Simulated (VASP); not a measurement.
# GaN: NMR shieldings, part 2 of 5

Wanted: the shieldings and field gradients at the nuclei of GaN. The cell is of the zinc-blende type, one of the forms listed for this formula, which need not be the common one. The start is a computed cell from the Materials Project.

VASP 6.6.1, plane waves and PAW; the level of theory is named at each step.

So far. Step 2 (Ground state): The cell has a gap of 1.72 eV on this mesh and a pressure of +5.0 GPa, which holds the misfit of the given cell and coordinates with this functional, and any error of cutoff, mesh and data sets. Spin-orbit coupling is left out, which can shift or reorder these edges.

### Step 3. Shielding tensors

This step: chemical shifts by linear response (GIPAW), PBE; plane waves and PAW (Ga_d, N) (VASP 6.6.1).

LCHIMAG computes the induced currents by linear response. It needs tightly converged orbitals and a cutoff well above the default; LEFG adds the field gradients at no cost.

Input file INCAR:

```
SYSTEM = GaN
PREC = Accurate
ENCUT = 560
EDIFF = 1E-09
NELM = 100
ISMEAR = 0
SIGMA = 0.01
LREAL = .FALSE.
ALGO = Normal
GGA = PE
NBANDS = 15
LWAVE = .FALSE.
LCHARG = .FALSE.
KPAR = 2
LCHIMAG = .TRUE.
LEFG = .TRUE.
DQ = 0.001
ICHIBARE = 1
LNMR_SYM_RED = .TRUE.
```

Input file POSCAR:

```
GaN
1.0
    0.0000000000      2.2535006075      2.2535006075
    2.2535006075      0.0000000000      2.2535006075
    2.2535006075      2.2535006075      0.0000000000
Ga N
1 1
Direct
    0.0000000000      0.0000000000      0.0000000000
    0.2500000000      0.2500000000      0.2500000000
```

Input file KPOINTS:

```
Automatic mesh
0
Gamma
16 16 16
0 0 0
```

The projector-augmented-wave data sets are Ga_d and N (PBE family, release 64).

Started as:

```console
$ mpirun -np 2 vasp_std
```

What it wrote:

```text
[... set-up lines as in an earlier step ...]
 entering main loop
       N       E                     dE             d eps       ncg     rms          rms(c)
DAV:   1     0.854633144661E+02    0.85463E+02   -0.98969E+03  4882   0.225E+03
DAV:   2    -0.791488705933E+01   -0.93378E+02   -0.87013E+02  5037   0.347E+02
DAV:   3    -0.140648544546E+02   -0.61500E+01   -0.61218E+01  4861   0.778E+01
DAV:   4    -0.141429341829E+02   -0.78080E-01   -0.78064E-01  5564   0.937E+00
DAV:   5    -0.141440475800E+02   -0.11134E-02   -0.11134E-02  5197   0.100E+00    0.771E+00
DAV:   6    -0.121377464507E+02    0.20063E+01   -0.51743E+00  6561   0.425E+01    0.267E+00
DAV:   7    -0.121476896148E+02   -0.99432E-02   -0.32912E-01  4833   0.704E+00    0.175E+00
DAV:   8    -0.121439882737E+02    0.37013E-02   -0.59591E-02  4840   0.359E+00    0.779E-01
DAV:   9    -0.121396857066E+02    0.43026E-02   -0.16173E-02  6587   0.304E+00    0.195E-01
DAV:  10    -0.121400040056E+02   -0.31830E-03   -0.16009E-03  5140   0.614E-01    0.908E-02
DAV:  11    -0.121399264094E+02    0.77596E-04   -0.27911E-04  6482   0.274E-01    0.951E-03
DAV:  12    -0.121399325383E+02   -0.61289E-05   -0.28057E-05  5061   0.626E-02    0.903E-03
DAV:  13    -0.121399323850E+02    0.15327E-06   -0.12253E-06  5632   0.122E-02    0.245E-03
DAV:  14    -0.121399323227E+02    0.62365E-07   -0.57995E-08  5606   0.255E-03    0.432E-04
DAV:  15    -0.121399323139E+02    0.87848E-08   -0.40108E-09  5450   0.584E-04    0.372E-04
DAV:  16    -0.121399323217E+02   -0.78489E-08   -0.12270E-10  3393   0.266E-04    0.534E-05
DAV:  17    -0.121399323233E+02   -0.15580E-08   -0.44580E-11  2896   0.733E-05    0.102E-05
DAV:  18    -0.121399323237E+02   -0.46020E-09   -0.12414E-11  2770   0.407E-05
ion   1
     0.0000000     0.0000000    -0.0000000    -0.0000000    -0.0000000    -0.0000000
     0.0000481     0.0000000    -0.0000000    -0.0000000    -0.0000000    -0.0000000
     0.0000628     0.0000000    -0.0000000    -0.0000000    -0.0000000    -0.0000000
     0.0000820     0.0000000    -0.0000000    -0.0000000    -0.0000000    -0.0000000
     0.0001070     0.0000000    -0.0000000    -0.0000000    -0.0000000    -0.0000000

     0.0000000     0.0000000    -0.0000000    -0.0000000    -0.0000000    -0.0000000
     0.0000481     0.0000000    -0.0000000    -0.0000000    -0.0000000    -0.0000000
     0.0000628     0.0000000    -0.0000000    -0.0000000    -0.0000000    -0.0000000
     0.0000820     0.0000000    -0.0000000    -0.0000000    -0.0000000    -0.0000000
     0.0001070     0.0000000    -0.0000000    -0.0000000    -0.0000000    -0.0000000

ion   2
     0.0000000    -0.0000000     0.0000000    -0.0000000     0.0000000     0.0000000
     0.0000281    -0.0000000     0.0000000    -0.0000000     0.0000000     0.0000000
     0.0000381    -0.0000000     0.0000000    -0.0000000     0.0000000     0.0000000
     0.0000517    -0.0000000     0.0000000    -0.0000000     0.0000000     0.0000000
     0.0000701    -0.0000000     0.0000000    -0.0000000     0.0000000     0.0000000

     0.0000000    -0.0000000     0.0000000    -0.0000000     0.0000000     0.0000000
     0.0000281    -0.0000000     0.0000000    -0.0000000     0.0000000     0.0000000
     0.0000381    -0.0000000     0.0000000    -0.0000000     0.0000000     0.0000000
     0.0000517    -0.0000000     0.0000000    -0.0000000     0.0000000     0.0000000
     0.0000701    -0.0000000     0.0000000    -0.0000000     0.0000000     0.0000000

   1 F= -.12139932E+02 E0= -.12139932E+02  d E =-.324149E-95
DAV:   1    -0.838444787963E+02   -0.83844E+02    0.00000E+00     0   0.000E+00
DAV:   2    -0.838444787963E+02    0.00000E+00    0.00000E+00     0   0.000E+00
BDIR= 1  IDIR= 2  IQ= -1
DAV:   1    -0.167683882668E+03   -0.16768E+03   -0.13775E-02  6003   0.994E-01
DAV:   2    -0.167683940226E+03   -0.57558E-04   -0.57558E-04  4413   0.220E-01
DAV:   3    -0.167683941145E+03   -0.91904E-06   -0.91901E-06  7047   0.255E-02
DAV:   4    -0.167683941146E+03   -0.13971E-08   -0.14090E-08  4833   0.947E-04
DAV:   5    -0.167683941146E+03   -0.11738E-10   -0.15429E-10  4959   0.986E-05
       N       E                     dE             d eps       ncg     rms
RMM:   1    -0.289144494614E+02   -0.28914E+02   -0.22007E+02  5314   0.189E+02
RMM:   2    -0.374396943689E+02   -0.85252E+01   -0.33488E+01  8999   0.310E+01
RMM:   3    -0.388158397002E+02   -0.13761E+01   -0.65027E+00  9235   0.880E+00
RMM:   4    -0.389450186867E+02   -0.12918E+00   -0.34013E-01  9153   0.196E+00
RMM:   5    -0.389569350460E+02   -0.11916E-01   -0.47105E-02  9374   0.655E-01
RMM:   6    -0.389584784312E+02   -0.15434E-02   -0.41520E-03  9252   0.181E-01
RMM:   7    -0.389586274501E+02   -0.14902E-03   -0.61787E-04  9428   0.601E-02
RMM:   8    -0.389586436638E+02   -0.16214E-04   -0.38002E-05  9227   0.173E-02
RMM:   9    -0.389586453141E+02   -0.16503E-05   -0.66123E-06  9344   0.591E-03
RMM:  10    -0.389586455366E+02   -0.22253E-06   -0.54719E-07  8917   0.199E-03
RMM:  11    -0.389586455667E+02   -0.30067E-07   -0.12604E-07  8217   0.706E-04
RMM:  12    -0.389586455704E+02   -0.37720E-08   -0.75488E-09  7262   0.258E-04
RMM:  13    -0.389586455709E+02   -0.48480E-09   -0.18597E-09  6537   0.110E-04
BDIR= 1  IDIR= 2  IQ=  0
DAV:   1    -0.167688965217E+03   -0.16769E+03   -0.35782E-12  2651   0.209E-05
DAV:   2    -0.167688965217E+03    0.18588E-10   -0.58507E-13  2581   0.862E-06
       N       E                     dE             d eps       ncg     rms
RMM:   1    -0.289216748041E+02   -0.28922E+02   -0.22007E+02  5310   0.189E+02
RMM:   2    -0.374611578033E+02   -0.85395E+01   -0.33533E+01  8906   0.310E+01
RMM:   3    -0.388478046876E+02   -0.13866E+01   -0.65448E+00  9212   0.880E+00
RMM:   4    -0.389791624902E+02   -0.13136E+00   -0.35152E-01  9165   0.197E+00
RMM:   5    -0.389913330780E+02   -0.12171E-01   -0.47575E-02  9279   0.651E-01
RMM:   6    -0.389929619644E+02   -0.16289E-02   -0.46292E-03  9176   0.180E-01
RMM:   7    -0.389931212932E+02   -0.15933E-03   -0.63580E-04  9326   0.598E-02
RMM:   8    -0.389931386383E+02   -0.17345E-04   -0.46993E-05  9003   0.172E-02
RMM:   9    -0.389931404504E+02   -0.18121E-05   -0.63407E-06  8989   0.583E-03
RMM:  10    -0.389931406838E+02   -0.23345E-06   -0.57091E-07  8540   0.198E-03
RMM:  11    -0.389931407156E+02   -0.31751E-07   -0.13451E-07  7926   0.709E-04
RMM:  12    -0.389931407199E+02   -0.42758E-08   -0.97893E-09  7085   0.261E-04
RMM:  13    -0.389931407205E+02   -0.62806E-09   -0.24721E-09  6375   0.112E-04
BDIR= 1  IDIR= 2  IQ=  1
DAV:   1    -0.167694180930E+03   -0.16769E+03   -0.13769E-02  6027   0.994E-01
DAV:   2    -0.167694238143E+03   -0.57212E-04   -0.57212E-04  4406   0.219E-01
[...]
BDIR= 3  IDIR= 1  IQ=  0
DAV:   1    -0.167688965217E+03   -0.16769E+03   -0.35593E-12  2651   0.209E-05
DAV:   2    -0.167688965217E+03   -0.15831E-10   -0.55486E-13  2581   0.862E-06
       N       E                     dE             d eps       ncg     rms
RMM:   1    -0.311613375921E+02   -0.31161E+02   -0.28467E+02  5559   0.202E+02
RMM:   2    -0.457680083872E+02   -0.14607E+02   -0.68807E+01  9108   0.347E+01
RMM:   3    -0.482218185393E+02   -0.24538E+01   -0.96382E+00  9178   0.970E+00
RMM:   4    -0.484204238158E+02   -0.19861E+00   -0.56462E-01  9210   0.250E+00
RMM:   5    -0.484409481977E+02   -0.20524E-01   -0.73389E-02  9283   0.795E-01
RMM:   6    -0.484435664606E+02   -0.26183E-02   -0.76059E-03  9239   0.229E-01
RMM:   7    -0.484438798738E+02   -0.31341E-03   -0.99684E-04  9335   0.742E-02
RMM:   8    -0.484439167370E+02   -0.36863E-04   -0.10238E-04  9238   0.235E-02
RMM:   9    -0.484439208452E+02   -0.41082E-05   -0.18213E-05  9220   0.809E-03
RMM:  10    -0.484439213072E+02   -0.46203E-06   -0.98317E-07  8959   0.265E-03
RMM:  11    -0.484439213556E+02   -0.48370E-07   -0.17626E-07  8430   0.956E-04
RMM:  12    -0.484439213606E+02   -0.50448E-08   -0.10374E-08  7732   0.348E-04
RMM:  13    -0.484439213612E+02   -0.56882E-09   -0.24859E-09  6900   0.142E-04
BDIR= 3  IDIR= 1  IQ=  1
DAV:   1    -0.167704855620E+03   -0.16770E+03   -0.13281E-02  6160   0.996E-01
DAV:   2    -0.167704908778E+03   -0.53158E-04   -0.53158E-04  4637   0.214E-01
DAV:   3    -0.167704909454E+03   -0.67579E-06   -0.67577E-06  6976   0.225E-02
DAV:   4    -0.167704909455E+03   -0.16350E-08   -0.16642E-08  4840   0.108E-03
DAV:   5    -0.167704909455E+03   -0.18474E-10   -0.22199E-10  5045   0.127E-04
       N       E                     dE             d eps       ncg     rms
RMM:   1    -0.311668852440E+02   -0.31167E+02   -0.28457E+02  5560   0.202E+02
RMM:   2    -0.457754579755E+02   -0.14609E+02   -0.68806E+01  9133   0.348E+01
RMM:   3    -0.482257564738E+02   -0.24503E+01   -0.96161E+00  9218   0.972E+00
RMM:   4    -0.484249455444E+02   -0.19919E+00   -0.55978E-01  9244   0.250E+00
RMM:   5    -0.484452052715E+02   -0.20260E-01   -0.72042E-02  9342   0.795E-01
RMM:   6    -0.484477474202E+02   -0.25421E-02   -0.71792E-03  9275   0.228E-01
RMM:   7    -0.484480449384E+02   -0.29752E-03   -0.94527E-04  9383   0.739E-02
RMM:   8    -0.484480793346E+02   -0.34396E-04   -0.91667E-05  9310   0.233E-02
RMM:   9    -0.484480830422E+02   -0.37076E-05   -0.16929E-05  9345   0.801E-03
RMM:  10    -0.484480834780E+02   -0.43582E-06   -0.94250E-07  9132   0.263E-03
RMM:  11    -0.484480835240E+02   -0.46044E-07   -0.16110E-07  8637   0.954E-04
RMM:  12    -0.484480835290E+02   -0.49340E-08   -0.10061E-08  7896   0.346E-04
RMM:  13    -0.484480835295E+02   -0.55199E-09   -0.24541E-09  7029   0.141E-04
BDIR= 3  IDIR= 2  IQ= -1
DAV:   1    -0.167683882668E+03   -0.16768E+03   -0.13775E-02  6003   0.994E-01
DAV:   2    -0.167683940226E+03   -0.57558E-04   -0.57558E-04  4413   0.220E-01
DAV:   3    -0.167683941145E+03   -0.91903E-06   -0.91901E-06  7047   0.255E-02
DAV:   4    -0.167683941146E+03   -0.13735E-08   -0.14090E-08  4833   0.947E-04
DAV:   5    -0.167683941146E+03   -0.21544E-10   -0.15409E-10  4959   0.986E-05
       N       E                     dE             d eps       ncg     rms
RMM:   1    -0.307977946248E+02   -0.30798E+02   -0.27075E+02  5130   0.205E+02
RMM:   2    -0.451235715226E+02   -0.14326E+02   -0.66754E+01  9085   0.347E+01
RMM:   3    -0.472736130564E+02   -0.21500E+01   -0.87056E+00  9197   0.961E+00
RMM:   4    -0.474688416542E+02   -0.19523E+00   -0.53445E-01  9186   0.245E+00
RMM:   5    -0.474884714456E+02   -0.19630E-01   -0.68951E-02  9307   0.770E-01
RMM:   6    -0.474908152664E+02   -0.23438E-02   -0.69784E-03  9267   0.224E-01
RMM:   7    -0.474910831197E+02   -0.26785E-03   -0.81390E-04  9355   0.699E-02
RMM:   8    -0.474911117897E+02   -0.28670E-04   -0.84837E-05  9295   0.216E-02
RMM:   9    -0.474911148353E+02   -0.30456E-05   -0.99939E-06  9286   0.724E-03
RMM:  10    -0.474911152091E+02   -0.37373E-06   -0.98758E-07  9096   0.250E-03
RMM:  11    -0.474911152573E+02   -0.48277E-07   -0.16536E-07  8592   0.908E-04
RMM:  12    -0.474911152625E+02   -0.51466E-08   -0.10179E-08  7856   0.331E-04
RMM:  13    -0.474911152631E+02   -0.58299E-09   -0.24962E-09  7054   0.136E-04
BDIR= 3  IDIR= 2  IQ=  0
DAV:   1    -0.167688965217E+03   -0.16769E+03   -0.35352E-12  2651   0.209E-05
DAV:   2    -0.167688965217E+03    0.54285E-11   -0.63398E-13  2581   0.862E-06
       N       E                     dE             d eps       ncg     rms
RMM:   1    -0.307739088775E+02   -0.30774E+02   -0.27086E+02  5130   0.205E+02
RMM:   2    -0.450423080054E+02   -0.14268E+02   -0.66369E+01  9054   0.347E+01
RMM:   3    -0.471824001032E+02   -0.21401E+01   -0.86837E+00  9158   0.961E+00
RMM:   4    -0.473804352001E+02   -0.19804E+00   -0.54974E-01  9166   0.244E+00
RMM:   5    -0.474003819886E+02   -0.19947E-01   -0.69221E-02  9248   0.769E-01
RMM:   6    -0.474027551377E+02   -0.23731E-02   -0.72336E-03  9213   0.225E-01
RMM:   7    -0.474030334406E+02   -0.27830E-03   -0.85549E-04  9287   0.704E-02
RMM:   8    -0.474030643582E+02   -0.30918E-04   -0.91476E-05  9197   0.218E-02
RMM:   9    -0.474030677540E+02   -0.33958E-05   -0.11523E-05  9124   0.734E-03
RMM:  10    -0.474030681764E+02   -0.42238E-06   -0.11792E-06  8896   0.253E-03
RMM:  11    -0.474030682276E+02   -0.51183E-07   -0.16464E-07  8377   0.908E-04
RMM:  12    -0.474030682328E+02   -0.52025E-08   -0.10517E-08  7712   0.333E-04
RMM:  13    -0.474030682334E+02   -0.59968E-09   -0.25510E-09  6882   0.137E-04
BDIR= 3  IDIR= 2  IQ=  1
DAV:   1    -0.167694180930E+03   -0.16769E+03   -0.13769E-02  6027   0.994E-01
DAV:   2    -0.167694238143E+03   -0.57212E-04   -0.57212E-04  4406   0.219E-01
DAV:   3    -0.167694239029E+03   -0.88686E-06   -0.88684E-06  7054   0.251E-02
DAV:   4    -0.167694239031E+03   -0.13302E-08   -0.13563E-08  4826   0.929E-04
DAV:   5    -0.167694239031E+03   -0.21203E-10   -0.14455E-10  4980   0.966E-05
       N       E                     dE             d eps       ncg     rms
RMM:   1    -0.307493383376E+02   -0.30749E+02   -0.27096E+02  5128   0.205E+02
RMM:   2    -0.449678426885E+02   -0.14219E+02   -0.66065E+01  9086   0.347E+01
RMM:   3    -0.470929583742E+02   -0.21251E+01   -0.86130E+00  9189   0.960E+00
RMM:   4    -0.472915688951E+02   -0.19861E+00   -0.55491E-01  9188   0.244E+00
RMM:   5    -0.473117157904E+02   -0.20147E-01   -0.69245E-02  9312   0.769E-01
RMM:   6    -0.473140944095E+02   -0.23786E-02   -0.73326E-03  9270   0.224E-01
RMM:   7    -0.473143605822E+02   -0.26617E-03   -0.75882E-04  9358   0.695E-02
RMM:   8    -0.473143906127E+02   -0.30030E-04   -0.93306E-05  9307   0.218E-02
RMM:   9    -0.473143940891E+02   -0.34764E-05   -0.11767E-05  9289   0.734E-03
RMM:  10    -0.473143945275E+02   -0.43835E-06   -0.12348E-06  9102   0.254E-03
RMM:  11    -0.473143945801E+02   -0.52600E-07   -0.16589E-07  8580   0.905E-04
RMM:  12    -0.473143945853E+02   -0.52772E-08   -0.11224E-08  7853   0.332E-04
RMM:  13    -0.473143945859E+02   -0.55142E-09   -0.23470E-09  7043   0.135E-04
       N       E                     dE             d eps       ncg     rms
RLQ:   1    -0.253237737819E+01   -0.25324E+01   -0.53657E+01  6234   0.835E+01
RLQ:   2    -0.258418392012E+01   -0.51807E-01   -0.26310E-01  8498   0.315E+00
RLQ:   3    -0.259417656496E+01   -0.99926E-02   -0.30001E-02  8522   0.762E-01
RLQ:   4    -0.259521849036E+01   -0.10419E-02   -0.30663E-03  8536   0.223E-01
RLQ:   5    -0.259532258561E+01   -0.10410E-03   -0.31114E-04  8589   0.748E-02
RLQ:   6    -0.259533507724E+01   -0.12492E-04   -0.56476E-05  8610   0.268E-02
RLQ:   7    -0.259533657030E+01   -0.14931E-05   -0.36216E-06  8521   0.913E-03
RLQ:   8    -0.259533669969E+01   -0.12939E-06   -0.57619E-07  7973   0.339E-03
RLQ:   9    -0.259533671681E+01   -0.17125E-07   -0.50221E-08  7073   0.121E-03
RLQ:  10    -0.259533671864E+01   -0.18291E-08   -0.92574E-09  6381   0.485E-04
RLQ:  11    -0.259533671898E+01   -0.33805E-09   -0.11151E-09  5557   0.198E-04
```

Run time: 23 min. Hardware: 2 MPI ranks of AMD EPYC 7R43, shared host; peak memory 0.81 GiB.

Parts of OUTCAR (step 3):

```text
The static configuration has the point symmetry T_d .

 Found    145 irreducible k-points:

   k-points           NKPTS =    145   k-points in BZ     NKDIM =    145   number of bands    NBANDS=     15

   dimension x,y,z NGX =    28 NGY =   28 NGZ =   28
   dimension x,y,z NGXF=    56 NGYF=   56 NGZF=   56

   ENCUT  =  560.0 eV  41.16 Ry    6.42 a.u.   6.15  6.15  6.15*2*pi/ulx,y,z

   NELECT =      18.0000    total number of electrons

  Total        0.7123713      0.7123713      0.7123713      0.0000000      0.0000000      0.0000000
  in kB       49.8670839     49.8670839     49.8670839      0.0000000      0.0000000      0.0000000
  external PRESSURE =      49.8670839 kB  Pullay stress =       0.0000000 kB

  energy-cutoff  :      560.00
  volume of cell :       22.89
      direct lattice vectors                 reciprocal lattice vectors
     0.000000000  2.253500607  2.253500607    -0.221877020  0.221877020  0.221877020
     2.253500607  0.000000000  2.253500607     0.221877020 -0.221877020  0.221877020
     2.253500607  2.253500607  0.000000000     0.221877020  0.221877020 -0.221877020

 POSITION                                       TOTAL-FORCE (eV/Angst)
 -----------------------------------------------------------------------------------
      0.00000      0.00000      0.00000         0.000000      0.000000      0.000000
      1.12675      1.12675      1.12675        -0.000000     -0.000000     -0.000000
 -----------------------------------------------------------------------------------
    total drift:                                0.000000      0.000000      0.000001

 Electric field gradients after diagonalization (V/A^2)
 (convention: |V_zz| > |V_xx| > |V_yy|)
----------------------------------------------------------------------
 ion       V_xx      V_yy      V_zz     asymmetry (V_yy - V_xx)/ V_zz
----------------------------------------------------------------------
   1       0.000     0.000    -0.000       0.000
   2      -0.001    -0.001     0.001       0.000
----------------------------------------------------------------------

  ORBITAL MAGNETIC SUSCEPTIBILITY, excluding core contribution
 -------------------------------------------------------------
  Approximate magnetic susceptibility, pGv (10^-6 cm^3/mole)
     1        -16.513112         -0.000000          0.000000
     2         -0.000000        -16.513112         -0.000000
     3          0.000000          0.000000        -16.513112
 -------------------------------------------------------------
  Approximate magnetic susceptibility, vGv (10^-6 cm^3/mole)
     1        -15.528305         -0.000000          0.000000
     2          0.000000        -15.528305          0.000000
     3          0.000000          0.000000        -15.528305

  CSA tensor (J. Mason, Solid State Nucl. Magn. Reson. 2, 285 (1993))
  for chemical shielding  (including the isotropic core contribution)

  BDIR labels direction of applied magnetic field (i.e. B0)
  For BDIR==1, B0 along x-axis, etc.
  Induced field listed along cartesian directions for each BDIR
 ------------------------------------------------------------------------------------------
                 EXCLUDING G=0 CONTRIBUTION              INCLUDING G=0 CONTRIBUTION
 ------------------------------------------------------------------------------------------
  ion  BDIR            X           Y           Z                X           Y           Z
          (   iso_shield        span        skew ) (   iso_shield        span        skew )
 ------------------------------------------------------------------------------------------
    1     1    1343.8298      0.0000      0.0000        1356.1571      0.0000      0.0000
          2      -0.0000   1343.8298      0.0000          -0.0000   1356.1571      0.0000
          3       0.0000      0.0000   1343.8298           0.0000      0.0000   1356.1571
          (    1343.8298      0.0000      0.0000 ) (    1356.1571      0.0000      0.0000 )

    2     1     109.0076     -0.0000      0.0000         121.3349     -0.0000      0.0000
          2       0.0000    109.0076      0.0000           0.0000    121.3349      0.0000
          3      -0.0000      0.0000    109.0076          -0.0000      0.0000    121.3349
          (     109.0076      0.0000      0.0000 ) (     121.3349      0.0000      0.0000 )
 ------------------------------------------------------------------------------------------

[... 3 parts as in an earlier step ...]

[... 2 further parts left out ...]
```

Numbers from this step:

- Fermi energy: 5.424 eV
- pressure: 4.987 GPa

Valence and core; the G = 0 term is that of a spherical sample. NMR shielding, by row:

```csv
atom,isotropic shielding (ppm),span (ppm),skew,isotropic shielding without the G = 0 term (ppm)
Ga1,1356,0,-,1344
N2,121.3,0,-,109
```

Ordered as |Vzz| ≥ |Vxx| ≥ |Vyy|, the program's way. Electric field gradients, by row:

```csv
atom,Vxx (V/Å²),Vyy (V/Å²),Vzz (V/Å²),asymmetry
Ga1,0,0,0,-
N2,-0.001,-0.001,0.001,-
```

(Continued in part 3 of 5.)

[Lines on the potential files, build, host, timing and source positions are cut from VASP's logs without a mark.]

[Logs are printed without paths, hosts, clocks, repeated set-up lines and the standing remarks that a program may print on its own settings, such as how far it seeks lower states.]

[Hosts, paths, dates, database ids (printed as entryN), source tags and the programs' standing remarks are cut or masked in the printed files.]
